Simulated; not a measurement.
This guess for ZrSe2 is about to be relaxed.

```
CELL_PARAMETERS angstrom
3.99461 0.00000 0.00000
-1.99730 3.45943 0.00000
0.00000 0.00000 12.14415
ATOMIC_POSITIONS crystal
Zr 0.66667 0.33333 0.75000
Zr 0.33333 0.66667 0.25000
Se 0.33333 0.66667 0.87031
Se 0.00000 0.00000 0.62969
Se 0.66667 0.33333 0.12969
Se 0.00000 0.00000 0.37031
```

These are results of DFT PBE+D3(BJ), scalar-relativistic, plane waves, PAW, not measurements. Cutoff 420 eV, Gaussian smearing, Γ-centred meshes. Cell and atoms relax on a converged mesh. The steps can't lower the symmetry of their start. No spin polarisation.

A guess keeps its type if space group and coordination stay and the shape of the cell changes little (axis ratios within about 15 %, angles within 6°); the volume may change.

Question: Does it keep its structure type, or change into something else?

Answer: It keeps its type. The symmetry stays P-3m1 (No. 164). The volume per atom shrinks by 7.1 %, from 28.0 to 26.0 Å³. The shortest distance goes from 2.73 Å (Zr–Se) to 2.68 Å (Zr–Se). The ratio c/a of the conventional cell changes by a factor of 1.13. Counting neighbours within 15 % of an atom's shortest distance, the start has Se 3, Zr 6 and the end Se 3, Zr 6.

Formation energies are uncorrected and refer to the elements' standard structures at the same level.

Question: At what energy does it end?

Answer: −1.317 eV/atom. It lies below the elements, which doesn't yet make it stable against other compounds or structures.

The last run used a 12×12×4 mesh (in the run's order of axes) for its 6-atom cell and Gaussian smearing of 0.01 eV. Symmetry constrained the relaxation, so the result can be a saddle point.

Wall time of the runs with 6 atoms in the input, where recorded: PBE+D3(BJ) single point, 13 s; PBE+D3(BJ) cell relaxation (2 runs), 2.2 to 11 min each. They ran on one thread of Intel Xeon at 2.5 GHz (Skylake/Cascade Lake). Launch command: `dft run input.yaml --threads 1 --pin off --max-ram 2560MiB --backend cpu --events-out ev --progress --plain --runs-dir out`. This isn't a like-for-like benchmark. The hosts were shared with other jobs. The program was a development build.
